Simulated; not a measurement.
Al3Sb2N (ordering on zincblende) by several functionals

All numbers come from a plane-wave code. Simulation only: non-magnetic, and no claim that this is the phase found in nature.

An ordered 6-atom cell of Al3Sb2N on the zincblende lattice (I-4m2), relaxed with r2SCAN. It is tetragonal, I-4m2 (No. 119); conventional cell a = 3.950 Å, c = 16.239 Å, 21.11 Å³ an atom. N is surrounded by 4 Al at 2.10 Å; Al is surrounded by 2 N at 2.10 Å and 2 Sb at 2.60 Å; Sb is surrounded by 4 Al at 2.58–2.60 Å; Al is surrounded by 4 Sb at 2.58 Å.

Relaxed lattice by functional, symmetry kept:
```
functional  k mesh  a (Å)   c (Å)  volume (Å³/atom)
       PBE   8×8×8  3.966  16.425             21.53
    r2SCAN   8×8×8  3.950  16.239             21.11
```

Band edges at fixed r2SCAN geometry:
```csv
level,k mesh,gap (eV),kind,edges,least direct gap (eV),rough cost
PBE,10×10×10,none (overlap 0.11),–,–,–,70 core-seconds
PBE+SOC,10×10×10,none (overlap 0.18),–,–,–,5 core-minutes
r2SCAN,10×10×10,none (overlap 0.03),–,–,–,110 core-seconds
```
All runs use a smearing of 0.02 eV.
Wave cutoffs: 420 eV, 500 eV (r2SCAN).
Costs come from shared machines and give only the order; PBE's includes the band path. The runs had 4 threads of Arm Neoverse V1 (shared host).

With r2SCAN the bands overlap by 0.03 eV (counted from 1, band 22 peaks at Γ and band 23 bottoms out at Γ–M (0.20 of the way from Γ)): no gap. PBE+SOC gives no gap: the lowest nominally empty band dips 0.18 eV below the top of the last filled one (its bottom at M–S (0.85 of the way from M), the top at Γ–M (0.40 of the way from Γ)), so the cell is a metal or semimetal at this level.

No level opens a gap, but no hybrid is among them, and semilocal functionals can close a real gap.

Only the levels marked +SOC include spin-orbit coupling.
